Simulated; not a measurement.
TiOS, TiOSe, TiOTe: one prototype (Janus 1T monolayer), with S, Se, Te on the same site. Each was relaxed with r2SCAN, and the gaps are read on those cells (d direct, i indirect). Simulated, non-magnetic, generated structures, which need not be known phases.

```
compound  a (Å)            gap, PBE (eV)         gap, r2SCAN (eV)          gap, HSE06 (eV)
    TiOS  3.167               0.62 d (Γ)               0.82 d (Γ)               1.44 d (Γ)
   TiOSe  3.225  0.17 i (Γ → K–Γ (0.30))  0.31 i (Γ → K–Γ (0.30))  0.82 i (Γ → K–Γ (0.30))
   TiOTe  3.326      none (overlap 0.11)      none (overlap 0.02)  0.39 i (Γ → K–Γ (0.25))
```

From TiOS to TiOSe, a changes by +0.058 Å and the HSE06 gap by -0.62 eV. From TiOSe to TiOTe, a changes by +0.101 Å and the HSE06 gap by -0.43 eV.

No spin-orbit coupling is included; it can move band edges with weight on the heavy atoms by tenths of an eV.

Overlapping bands make a metal at that level, for which these meshes are coarse; small forces, stresses and energy differences are uncertain. A small overlap in a semilocal functional can be an artefact that a hybrid or GW lifts.

Where an edge lies off the special points, it is a point of the mesh or the k point where a search put PBE's edge or least direct gap, reused for the other functionals, whose own edges may lie a little apart.

The meshes of the hybrids are coarse, so their gaps aren't converged to the digits shown.

For some runs the program warns that the potential is rough where the density is thin, which bears on the empty states there.

Wall times with 3 atoms in the input: PBE band structure (3 runs), 4.4 to 9.3 s each; r2SCAN single point (3 runs), 8.3 to 21 s each; r2SCAN relaxation (3 runs), 27 to 72 s each; PBE relaxation (3 runs), 26 to 84 s each; HSE06 single point (3 runs), 79 s to 3.3 min each. They ran on 4 threads of various Arm Neoverse and Intel Xeon processors. The times give a sense of scale, and aren't a controlled comparison. The hosts were shared, and the program was a development build.
